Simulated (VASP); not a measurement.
Molecule: C3OH6, in a box.

```
CELL_PARAMETERS angstrom
14.73578 0.00000 0.00000
0.00000 15.23578 0.00000
0.00000 0.00000 15.73578
ATOMIC_POSITIONS crystal
C 0.49325 0.44301 0.54510
C 0.52528 0.49852 0.46968
C 0.48505 0.58942 0.47028
O 0.52626 0.65659 0.45325
H 0.51971 0.37576 0.54100
H 0.41869 0.43911 0.54666
H 0.51598 0.47143 0.60571
H 0.59956 0.50450 0.46627
H 0.50263 0.46757 0.40971
H 0.41127 0.59242 0.48820
```

Program: VASP 6.6.1. Alike in all runs: task single point; no spin polarisation; cell as given; k mesh 1 × 1 × 1; cutoff (eV) 400; smearing gaussian 0.01 eV.

Problem. Order these runs on this cell by their band gap on the k mesh, lowest first.
A. level RPBE+D3(BJ); potentials or basis VASP PAW PBE potentials, release 64 (C, O, H)
B. level LDA; potentials or basis VASP PAW LDA potentials, release 64 (C, O, H)
C. level HSE06+D3(BJ); potentials or basis VASP PAW PBE potentials, release 64 (C, O, H); grid for exact exchange (PRECFOCK) Fast; screening parameter 0.2 1/A

Solution. B (3.62 eV), A (3.79 eV), C (5.73 eV).

Caveats: the standard files for N, O and F lose accuracy on very short bonds.

Runs at the PBE level aren't shown here.

Wall times with 10 atoms in the input: LDA single point, 34 s; RPBE+D3(BJ) single point, 44 s; HSE06+D3(BJ) single point, 80 s. They ran on 4 MPI ranks of Intel Xeon 6975P-C (Granite Rapids). Launch command: `mpirun -np 4 vasp_gam > vasp.out`. This isn't a like-for-like benchmark. The hosts were shared with other jobs, which can slow a run.
